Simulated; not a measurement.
# H-SiSi-Cl chair bilayer (like faces together) in a perpendicular field

Wanted: the out-of-plane response of the H-SiSi-Cl chair bilayer (like faces together). A positive field points along +c.

Program: an electronic-structure code. Level of theory: plane-wave DFT, RPBE-D3(BJ), built-in PAW (set soft_1); PAW set soft_1, in the first sound run; inputs show where later runs differ. Results are calculated unless marked as measured.

This is a report of a sequence of runs, with most program output left out.

## 1. Set-up

The cell holds 8 atoms: 2 Cl, 4 Si and 2 H. Cell: a = 3.663 Å, b = 3.663 Å, c = 52.780 Å, α = 90.0°, β = 90.0°, γ = 120.0°. Regions: layer 1: H-SiSi-Cl chair, 4 atoms (1 Cl, 2 Si and 1 H); layer 2: H-SiSi-Cl chair, 4 atoms (1 Cl, 2 Si and 1 H). Vacuum lies along c.

As a file:

```cif
data_structure
_symmetry_space_group_name_H-M 'P 1'
_symmetry_Int_Tables_number 1
_cell_length_a 3.6630
_cell_length_b 3.6630
_cell_length_c 52.7800
_cell_angle_alpha 90.000
_cell_angle_beta 90.000
_cell_angle_gamma 120.000
_cell_volume 613.30
loop_
_atom_site_label
_atom_site_type_symbol
_atom_site_fract_x
_atom_site_fract_y
_atom_site_fract_z
_atom_site_occupancy
Cl1 Cl 0.66667 0.33333 0.39693 1
Si2 Si 0.66667 0.33333 0.43729 1
Si3 Si 0.33333 0.66667 0.45131 1
H4 H 0.33333 0.66667 0.47821 1
Cl5 Cl 0.00000 0.00000 0.60307 1
Si6 Si 0.00000 0.00000 0.56271 1
Si7 Si 0.66667 0.33333 0.54869 1
H8 H 0.66667 0.33333 0.52179 1
```

## 2. Relaxing the slab

The starting cell is a guess, so the in-plane lattice and the atoms are relaxed first, with the slab cut off from its images along the normal.

Contents of input.yaml:

```yaml
crystal:
  lattice:
    - [3.663, 0.0, 0.0]
    - [-1.8315, 3.1722510541, 0.0]
    - [0.0, 0.0, 52.7800000018]
  atoms:
    - { symbol: Cl, position: [0.6666666667, 0.3333333333, 0.3969306555] }
    - { symbol: Si, position: [0.6666666667, 0.3333333333, 0.4372868511] }
    - { symbol: Si, position: [0.3333333333, 0.6666666667, 0.4513073134] }
    - { symbol: H, position: [0.3333333333, 0.6666666667, 0.4782114437] }
    - { symbol: Cl, position: [0.0, 0.0, 0.6030693445] }
    - { symbol: Si, position: [0.0, 0.0, 0.5627131489] }
    - { symbol: Si, position: [0.6666666667, 0.3333333333, 0.5486926866] }
    - { symbol: H, position: [0.6666666667, 0.3333333333, 0.5217885563] }
  periodic: [true, true, false]
kpoints:
  mp_grid: { grid: [12, 12, 1] }
hamiltonian:
  xc: rpbe
  dispersion: d3bj
  pseudopotentials: { kind: paw, paw: { folder: soft_1 } }
scf:
  occupations: { method: fermi_dirac, width: 0.05 }
  convergence: { dr2_threshold: 1.0e-09 }
relax:
  f_tol: 0.004
  max_steps: 90
  cell: {}
output:
  write_potential: true
  write_density: true
  volumetric_format: npy
```

Command:

```console
$ dft run input.yaml --threads 4 --pin off --max-ram 6144MiB --backend cpu --events-out ev --progress --plain --runs-dir out
```

Run time: 2.9 min. Hardware: 4 threads of Arm Neoverse N1, shared host; peak memory 1 GiB.

The steps of the relaxation:

```tsv
step	energy less that of the first step (eV)	largest force component (eV/Å)	volume (Å³)
1	0.0000	1.7706	613.30
2	-0.3832	0.5533	642.59
3	-0.4461	0.0971	658.15
4	-0.4556	0.1080	664.91
5	-0.4618	0.1222	666.83
6	-0.4667	0.0716	666.45
7	-0.4682	0.0178	666.81
8	-0.4682	0.0344	667.41
9	-0.4683	0.0249	667.67
10	-0.4683	0.0164	668.01
11	-0.4684	0.0036	667.95
12*	-0.4711	0.0027	667.95
```

Relaxation steps marked * repeat the geometry before them on a plane-wave basis chosen anew for their cell, so energy and pressure can jump there.

Forces are held to the 6 operations that the run works with; a distortion that breaks them can't arise in this run.

```tsv
cell as run	before	after	change
a (Å)	3.663	3.823	+4.4 %
b (Å)	3.663	3.823	+4.4 %
```

The atoms that moved most (Å, along periodic axes as changes of fractional coordinates times the final cell, across vacuum about the mean position):

```tsv
atom	dx	dy	dz	length
Cl5	0.000	0.000	-0.971	0.971
Cl1	0.000	0.000	0.970	0.970
H4	0.000	0.000	0.950	0.950
H8	0.000	0.000	-0.948	0.948
Si6	0.000	0.000	-0.906	0.906
Si2	0.000	0.000	0.904	0.904
Si3	0.000	0.000	0.882	0.882
Si7	0.000	0.000	-0.881	0.881
```

The lattice constant a goes from 3.663 to 3.823 Å.

## 3. Atoms held, field 0

A sawtooth potential applies the field, turning back in the middle of the vacuum. With the dipole correction the typed value is the field outside the slab. The induced dipole is small, so the SCF threshold is tight.

The cell differs from the one that the last finished run ended in (c 52.780 → 26.939 Å).

Contents of input.yaml:

```yaml
crystal:
  lattice:
    - [3.8227230069, 0.0, 0.0]
    - [-1.9113615034, 3.3105752356, 0.0]
    - [0.0, 0.0, 26.9390435042]
  atoms:
    - { symbol: Cl, position: [0.6666666667, 0.3333333333, 0.3340875855] }
    - { symbol: Si, position: [0.6666666667, 0.3333333333, 0.4107236109] }
    - { symbol: Si, position: [0.3333333333, 0.6666666667, 0.4373629395] }
    - { symbol: H, position: [0.3333333333, 0.6666666667, 0.4926137955] }
    - { symbol: Cl, position: [0.0, 0.0, 0.6659124145] }
    - { symbol: Si, position: [0.0, 0.0, 0.5892876608] }
    - { symbol: Si, position: [0.6666666667, 0.3333333333, 0.562741411] }
    - { symbol: H, position: [0.6666666667, 0.3333333333, 0.5075277353] }
kpoints:
  mp_grid: { grid: [18, 18, 1] }
  band_path:
    path: [[0, 0, 0], [0.5, 0, 0], [0.33333333, 0.33333333, 0], [0, 0, 0]]
    npoints: 16
hamiltonian:
  xc: rpbe
  dispersion: d3bj
  pseudopotentials: { kind: paw, paw: { folder: soft_1 } }
scf:
  occupations: { method: fermi_dirac, width: 0.05 }
  convergence: { dr2_threshold: 1.0e-10 }
efield:
  axis: 3
  dipole_correction: true
  ramp_position: 0.97
  ramp_width: 0.06
  amplitude: 0
output:
  dos: { projected: true, e_range: [-6, 5] }
  bader: true
  write_potential: true
  write_density: true
  volumetric_format: npy
  elf: true
```

Wall time 69 s (4 threads); peak memory 0.74 GiB; 4.5 min of CPU time.

This step gave:

* dipole along the normal: 0.002844 e·Å
* gap along the path: 1.376 eV
* smallest direct gap along the path: 1.376 eV
* step between the vacuum levels: -0.04067 eV
* ionisation energy, upper face: 5.880 eV
* electron affinity, upper face: 4.505 eV
* ionisation energy, lower face: 5.921 eV
* gap, the smaller of path and mesh: 1.376 eV

Running mean over a fixed 2.7 Å (it still follows the layers) of the planar mean; the ramp of the sawtooth is left out. The electron's electrostatic potential energy less the Fermi level by z:

```tsv
z (Å)	electron's electrostatic potential energy less the Fermi level (eV)
4	5.20
5	5.20
6	5.19
7	4.84
8	2.14
9	0.295
10	-3.10
11	-5.26
12	-4.94
13	-1.25
14	-1.48
15	-5.10
16	-5.21
17	-2.93
18	0.384
19	2.28
20	4.86
21	5.15
22	5.16
23	5.16
```

The density of states has structure finer than the step of the table below, so its rows give means over 0.25 eV, whole bins alone (the curve runs from -6 to 2.63 eV). Peaks (eV: height): -5.610: 6.50, -5.230: 8.33, -4.570: 17.5, -3.680: 6.72, -3.300: 17.0, -3.110: 12.1, 2.220: 6.19.

Density of states against energy, zero at the Fermi level of the run, which the smearing sets inside the gap; means over each step:

energy (eV), density of states (states/eV a cell) and a bar:
```
    -5.75        0.2 #
    -5.50        3.5 ###########
    -5.25        4.2 #############
    -5.00        3.2 ##########
    -4.75        4.3 ##############
    -4.50        9.2 #############################
    -4.25        5.4 #################
    -4.00        4.5 ##############
    -3.75        5.5 #################
    -3.50        5.1 ################
    -3.25        9.5 ##############################
    -3.00        4.6 ##############
    -2.75        2.8 #########
    -2.50        3.3 ##########
    -2.25        3.6 ###########
    -2.00        4.2 #############
    -1.75        3.0 ##########
    -1.50        1.9 ######
    -1.25        1.4 ####
    -1.00        1.1 ###
    -0.75        0.3 #
    -0.50        0.0 
    -0.25        0.0 
     0.00        0.0 
     0.25        0.0 
     0.50        0.0 
     0.75        0.1 
     1.00        0.4 #
     1.25        2.5 ########
     1.50        2.1 #######
     1.75        2.0 ######
     2.00        2.3 #######
     2.25        4.9 ###############
     2.50        3.0 ##########
```

Projected DOS per atom over height of the atomic layer and energy from the Fermi level. Layers: Cl Si Si H2 Si Si Cl from below.

Values in states/eV, 22 rows by 7 columns, each cell a mean:
```
0.20 0.67 0.40 0.09 0.42 0.82 0.25
0.17 0.60 0.37 0.09 0.45 0.63 0.15
0.07 0.39 0.33 0.07 0.35 0.40 0.07
0.08 0.43 0.40 0.08 0.37 0.40 0.07
0.01 0.05 0.04 0.01 0.03 0.04 0.01
0.00 0.00 0.00 0.00 0.00 0.00 0.00
0.00 0.00 0.00 0.00 0.00 0.00 0.00
0.00 0.00 0.00 0.00 0.00 0.00 0.00
0.02 0.05 0.06 0.00 0.05 0.04 0.02
0.11 0.19 0.28 0.00 0.27 0.19 0.11
0.25 0.26 0.41 0.01 0.41 0.27 0.24
0.66 0.40 0.72 0.04 0.73 0.42 0.66
0.82 0.28 0.60 0.09 0.57 0.29 0.77
0.91 0.17 0.43 0.11 0.35 0.16 0.70
1.89 0.27 0.42 0.25 0.52 0.25 2.09
2.21 0.51 0.44 0.19 0.40 0.45 2.09
1.33 0.61 0.42 0.12 0.44 0.62 1.32
1.28 0.61 0.57 0.22 0.59 0.60 1.31
1.58 0.72 0.79 0.26 0.66 0.78 1.65
0.56 0.46 0.45 0.14 0.46 0.46 0.75
0.55 0.50 0.50 0.23 0.67 0.54 0.48
0.05 0.04 0.04 0.02 0.05 0.04 0.03
```
Columns: height of the atomic layer (Å) from 9 to 17.9 (not evenly spaced); rows upwards: energy from the Fermi level (eV) from -5.96 to 2.59.

Electronic bands along the path, in eV, zero at the Fermi level of the run, which the smearing sets inside the gap:

```tsv
point	band 13	band 14	band 15	band 16	band 17	band 18	band 19	band 20
Γ	-0.81	-0.81	-0.72	-0.72	0.65	1.54	2.90	2.90
halfway	-2.90	-2.25	-1.57	-1.42	1.24	1.77	2.43	3.59
M	-3.39	-3.18	-2.00	-1.84	1.04	1.21	2.22	2.97
halfway	-3.30	-3.21	-2.61	-2.43	2.32	2.53	2.95	3.17
K	-3.32	-3.14	-3.00	-2.77	2.33	2.88	3.54	4.26
halfway	-2.94	-2.45	-2.05	-1.92	1.79	2.86	3.36	3.45
Γ	-0.81	-0.81	-0.72	-0.72	0.65	1.54	2.90	2.90
```

Electrostatic potential energy in the ca plane at fractional y = 0.333, with atoms of Cl and Si and H within 0.2 Å of it. With pseudopotentials it is smooth inside the atoms' cores, unlike the true potential.

Values in eV, 6 rows by 16 columns, each cell a mean:
```
-12  -5 -16  -2   1  -3 -16  -3   2   4   4   4   4   4   4   4
-36 -21 -27  -9  -8 -20 -27 -12   3   4   4   4   4   4   4   4
-34 -17 -31  -7  -4 -14 -31 -10   3   4   4   4   4   4   4   4
 -3  -2  -8  -1   2  -1  -8  -2   2   3   4   4   4   4   4   4
  4   2  -2  -3   2   2  -2  -4   1   1   4   4   4   4   4   4
  3   1  -2  -2   2   1  -2  -3   1   1   4   4   4   4   4   4
```
Columns run along c (16.0 Å, from fractional 0.33 to 0.92 of the cell; values clipped at the 3rd and 97th percentile), rows up along a (3.8 Å). Atoms in or near the plane, at fractional coordinates: Cl at (0.33, 0.67), Si at (0.41, 0.67), Si at (0.56, 0.67), H at (0.51, 0.67).

Valence density in the ca plane at fractional y = 0.333, with atoms of Cl and Si and H within 0.2 Å of it. It is the smooth field of the valence electrons, not physical close to the nuclei.

Ten steps, logarithmic in the rise over the least value, from '0' (0.0 e/Å³) to '9' (1.6 e/Å³), each cell a mean:
```
00000000000000013577765567765333445667654334
00000000000000025799987666765345666667654222
00000000000000136899998755665457987655653211
00000000000000136998998755665457987655653211
00000000000000125899987666765445777666653222
00000000000000013678765567765333455667654333
00000000000000002345543456665433334566654445
00000000000000001122222345655433223456554456
00000000000000000122222345655433223456554456
00000000000000001344433456665433234566654445
```
Columns run along c (16.0 Å, from fractional 0.08 to 0.67 of the cell), rows up along a (3.8 Å). Atoms in or near the plane, at fractional coordinates: Cl at (0.33, 0.67), Si at (0.41, 0.67), Si at (0.56, 0.67), H at (0.51, 0.67).

ELF in the ca plane at fractional y = 0.333, with atoms of Cl and Si and H within 0.2 Å of it. It is the smooth field of the valence electrons, not physical close to the nuclei.

Ten even steps from '0' (0.00 × 1e-1) to '9' (9.97 × 1e-1), each cell a mean:
```
00000000146888743578862002444788731134431000
00000000257888875357751048985467630001100000
00000000258854787333431289996334530000000000
00000000258743787333331289996333430000000000
00000000258888875346651159985457630000000000
00000000147888753578862013545788730123321000
00000000014566411478852100013688631357763100
00000000000000000356643321002566422478874200
00000000000000000256543321002466422478875200
00000000013555311478752100013688631367763100
```
Columns run along c (16.0 Å, from fractional 0.17 to 0.76 of the cell), rows up along a (3.8 Å). Atoms in or near the plane, at fractional coordinates: Cl at (0.33, 0.67), Si at (0.41, 0.67), Si at (0.56, 0.67), H at (0.51, 0.67).

The gap is 1.38 eV, with the valence edge 5.88 eV and the conduction edge 4.50 eV under the upper vacuum level.

## 4. Atoms held, field 0.1 V/Å

input.yaml, as its differences from that of step 3:

```diff
@@ -29,8 +29,6 @@
   dipole_correction: true
-  ramp_position: 0.97
-  ramp_width: 0.06
-  amplitude: 0
+  ramp_position: 0.9525
+  ramp_width: 0.095
+  amplitude: 0.1
 output:
-  dos: { projected: true, e_range: [-6, 5] }
-  bader: true
   write_potential: true
@@ -38,2 +36 @@
   volumetric_format: npy
-  elf: true
```

It took 29 s on 4 threads; peak memory 0.71 GiB; 1.9 min of CPU time.

The dipole is 0.0656 e·Å, 0.0627 e·Å from its value without field, and the gap 1.358 eV.

## 5. Atoms held, field -0.1 V/Å

input.yaml, as its differences from that of step 4:

```diff
@@ -31,3 +31,3 @@
   ramp_width: 0.095
-  amplitude: 0.1
+  amplitude: -0.1
 output:
```

Elapsed: 29 s, on 4 threads; peak memory 0.71 GiB.

The dipole is -0.0599 e·Å, -0.0627 e·Å from its value without field, and the gap 1.356 eV.

## 6. Atoms held, field 0.5 V/Å

input.yaml, as its differences from that of step 5:

```diff
@@ -29,5 +29,5 @@
   dipole_correction: true
-  ramp_position: 0.9525
-  ramp_width: 0.095
-  amplitude: -0.1
+  ramp_position: 0.8919
+  ramp_width: 0.2163
+  amplitude: 0.5
 output:
```

It took 31 s on 4 threads; peak memory 0.71 GiB.

The dipole is 0.317 e·Å, 0.314 e·Å from its value without field, and the gap 1.159 eV.

## 7. Single point, field -0.3 V/Å

input.yaml, as its differences from that of step 6:

```diff
@@ -29,6 +29,8 @@
   dipole_correction: true
-  ramp_position: 0.8919
-  ramp_width: 0.2163
-  amplitude: 0.5
+  ramp_position: 0.9498
+  ramp_width: 0.1004
+  amplitude: -0.3
 output:
+  dos: { projected: true, e_range: [-6, 5] }
+  bader: true
   write_potential: true
@@ -36 +38,2 @@
   volumetric_format: npy
+  elf: true
```

It took 73 s on 4 threads; peak memory 0.71 GiB.

The dipole is -0.185 e·Å, -0.188 e·Å from its value without field, and the gap 1.274 eV.

## 8. Response, atoms held

This step: plane-wave DFT, RPBE-D3(BJ), built-in PAW (set soft_1); response to a field along the normal, atoms held; PAW set soft_1.

The dipoles give the slope, and the difference of two potentials shows where the field is screened.

Numbers from this step:

* equivalent conductor thickness p/(ε₀AE): 8.967 Å
* distance between the outer atoms: 8.939 Å

Dipole of the cell against applied field:

```tsv
applied field (V/Å)	dipole of the cell (e·Å)
-0.300	-0.185
-0.100	-0.0599
0.000	0.00284
0.100	0.0656
0.500	0.317
```

Local field over the applied field, running mean. From the potentials at -0.1 and 0.1 V/Å; running mean over 2.5 Å. Table of local field over applied field by z:

z (Å), local field over applied field and a bar from the least value:
```
      4.5      1.000 ##############################
      5.0      0.999 ##############################
      5.5      0.997 ##############################
      6.0      0.990 ##############################
      6.5      0.966 #############################
      7.0      0.899 ##########################
      7.5      0.766 ######################
      8.0      0.601 ################
      8.5      0.439 ###########
      9.0      0.308 ######
      9.5      0.230 ###
     10.0      0.182 ##
     10.5      0.142 
     11.0      0.135 
     11.5      0.143 
     12.0      0.141 
     12.5      0.174 #
     13.0      0.234 ###
     13.5      0.261 ####
     14.0      0.229 ###
     14.5      0.170 #
     15.0      0.143 
     15.5      0.146 
     16.0      0.138 
     16.5      0.148 
     17.0      0.188 ##
     17.5      0.238 ####
     18.0      0.323 #######
     18.5      0.459 ###########
     19.0      0.622 #################
     19.5      0.786 #######################
     20.0      0.911 ###########################
     20.5      0.971 #############################
     21.0      0.991 ##############################
     21.5      0.998 ##############################
     22.0      0.999 ##############################
     22.5      1.000 ##############################
```

Electrons, planar mean, per unit field. Table of induced electron density by z:

```tsv
z (Å)	induced electron density (e/Å³ per V/Å)
4.5	4.8e-7
5.0	2.2e-6
5.5	8.9e-6
6.0	3.6e-5
6.5	1.4e-4
7.0	4.7e-4
7.5	0.00143
8.0	0.00344
8.5	0.00348
9.0	3.1e-4
9.5	-1.2e-4
10.0	-0.00134
10.5	5.8e-4
11.0	0.00303
11.5	-4.2e-4
12.0	-0.00265
12.5	-4.3e-4
13.0	1.8e-4
13.5	1.0e-4
14.0	-2.2e-4
14.5	5.4e-4
15.0	0.00266
15.5	-3.1e-5
16.0	-0.00303
16.5	-2.0e-4
17.0	0.00130
17.5	7.7e-5
18.0	-6.8e-4
18.5	-0.00376
19.0	-0.00316
19.5	-0.00124
20.0	-4.1e-4
20.5	-1.2e-4
21.0	-3.1e-5
21.5	-7.6e-6
22.0	-1.8e-6
22.5	-4.3e-7
```

The smaller of the gaps on the path and on the k-mesh, counted as 0 under 0.03 eV. Gap against applied field:

```tsv
applied field (V/Å)	gap (eV)
-0.300	1.27
-0.100	1.36
0.000	1.38
0.100	1.36
0.500	1.16
```

By hand: between -0.1 and 0.1 V/Å the dipole changes by 0.1254 e·Å, a slope of 0.6271 e·Å²/V. A perfect conductor of thickness t has p = ε₀AEt, so t = 180.95 × 0.6271 / 12.655 = 8.97 Å (e/ε₀ = 180.95 V·Å, A in Å²).

The induced dipole is that of a conductor 8.97 Å thick.

## 9. Same geometry, cutoff 420 eV, functional LDA

This step: plane-wave DFT, LDA, built-in PAW (set soft_1); PAW set soft_1.

The geometry is kept and the functional is LDA; other changes against the main runs: SCF threshold 1.0e-10 → 1.0e-09 eV, k-mesh 18×18×1 → 6×6×1 and no dispersion term, which doesn't act on the electrons.

input.yaml, as its differences from that of step 7:

```diff
@@ -15,13 +15,9 @@
 kpoints:
-  mp_grid: { grid: [18, 18, 1] }
-  band_path:
-    path: [[0, 0, 0], [0.5, 0, 0], [0.33333333, 0.33333333, 0], [0, 0, 0]]
-    npoints: 16
+  mp_grid: { grid: [6, 6, 1] }
 hamiltonian:
-  xc: rpbe
-  dispersion: d3bj
-  pseudopotentials: { kind: paw, paw: { folder: soft_1 } }
+  xc: lda
+  pseudopotentials: { kind: paw, paw: { folder: soft_1 }, xc_functional: pbe }
 scf:
   occupations: { method: fermi_dirac, width: 0.05 }
-  convergence: { dr2_threshold: 1.0e-10 }
+  convergence: { dr2_threshold: 1.0e-09 }
 efield:
@@ -29,8 +25,6 @@
   dipole_correction: true
-  ramp_position: 0.9498
-  ramp_width: 0.1004
-  amplitude: -0.3
+  ramp_position: 0.9525
+  ramp_width: 0.095
+  amplitude: 0.1
 output:
-  dos: { projected: true, e_range: [-6, 5] }
-  bader: true
   write_potential: true
@@ -38,2 +32 @@
   volumetric_format: npy
-  elf: true
```

The job ended after 4.1 s (4 threads; peak memory 0.49 GiB).

Numbers from this step:

| Quantity | Value |
| --- | --- |
| dipole along the normal | 0.06494 e·Å |

The dipole is 0.0649 e·Å.

## 10. Same geometry, cutoff 420 eV, functional LDA (run 2)

The same run in the opposite field.

input.yaml, as its differences from that of step 9:

```diff
@@ -27,3 +27,3 @@
   ramp_width: 0.095
-  amplitude: 0.1
+  amplitude: -0.1
 output:
```

Run time: 4.1 s. Hardware: 4 threads; peak memory 0.48 GiB; 15 s of CPU time.

The dipole is -0.0619 e·Å.

## 11. Response at this level

This step: plane-wave DFT, LDA, built-in PAW (set soft_1); response to a field along the normal, atoms held; PAW set soft_1.

The two signs of the field give the slope at this level.

This step gave:

| Item | Value |
| --- | --- |
| equivalent conductor thickness p/(ε₀AE) | 9.065 Å |

The induced dipole is that of a conductor 9.07 Å thick.

(Continued in part 2 of 2.)

[Logs are printed without paths, hosts, clocks, repeated set-up lines and the standing remarks that a program may print on its own settings, such as how far it seeks lower states.]

[Hosts, paths, dates, database ids (printed as entryN), source tags and the programs' standing remarks are cut or masked in the printed files.]

[Maps of the electrostatic potential energy from the program leave out the sawtooth potential of an applied field or a dipole correction, so their vacuum need not be flat; planar profiles and work functions include it.]

[The density of states shown here was stored with 400 of the rows of the run's finer table, so its peaks can read low, often by over a quarter, or be missed, and its means over a window can be off by a tenth or more.]
